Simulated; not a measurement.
Theory: DFT PBE, scalar-relativistic, plane waves, PAW. All cells share a 420 eV cutoff and Γ-centred k meshes spaced about 0.3 Å⁻¹ or finer (0.25 for metals, 2π included). These runs have no spin polarisation.

A search over trial structures of NbNiS4 gave this relaxed cell.

```yaml
crystal:
  lattice:
    - [3.36627, 0.00000, 0.00000]
    - [-1.68314, 2.91528, 0.00000]
    - [0.00000, 0.00000, 12.68225]
  atoms:
    - { symbol: Nb, position: [0.00000, 0.00000, 0.50000] }
    - { symbol: Ni, position: [0.00000, 0.00000, 0.00000] }
    - { symbol: S, position: [0.66667, 0.33333, 0.90842] }
    - { symbol: S, position: [0.66667, 0.33333, 0.37814] }
    - { symbol: S, position: [0.33333, 0.66667, 0.62186] }
    - { symbol: S, position: [0.33333, 0.66667, 0.09158] }
```

Q: Is this structure dynamically stable?

A: As far as tested, yes. The phonons on a 3×3×1 q mesh of the computed 6-atom cell show no imaginary mode. (Phonon run: 12×12×4 k mesh, Gaussian smearing of 0.10 eV.) After random moves of the atoms it relaxes back. Nb is surrounded by 6 S at 2.48 Å; around Ni lie 6 S at 2.26 Å; around S on its first site lie 3 Ni at 2.26 Å; S on its second site has 3 Nb at 2.48 Å. The phonon run warned that its eigensolver hadn't fully converged.

Weakly bound directions are ill-defined at this level, which has no dispersion term. An odd number of electrons in the primitive cell allows no gap without spin; a larger cell or a magnetic state could open one. Spin polarisation was left out, though Ni can carry moments; a magnetic state may lie lower. No Hubbard U is applied to the 3d shell of Ni. Phonons of metals hang on the k mesh and the smearing.

Wall times, where recorded: PBE cell relaxation (6 atoms), 2.2 min on one thread; PBE phonon run, 16 min on 3 threads. They ran on Arm Neoverse V1. Launch command of the longer: `dft run input.yaml --threads 3 --pin off --max-ram 7680MiB --backend cpu --events-out ev --progress --plain --runs-dir out`. The times give a sense of scale, and aren't a controlled comparison. The hosts were shared, and the program was a development build.
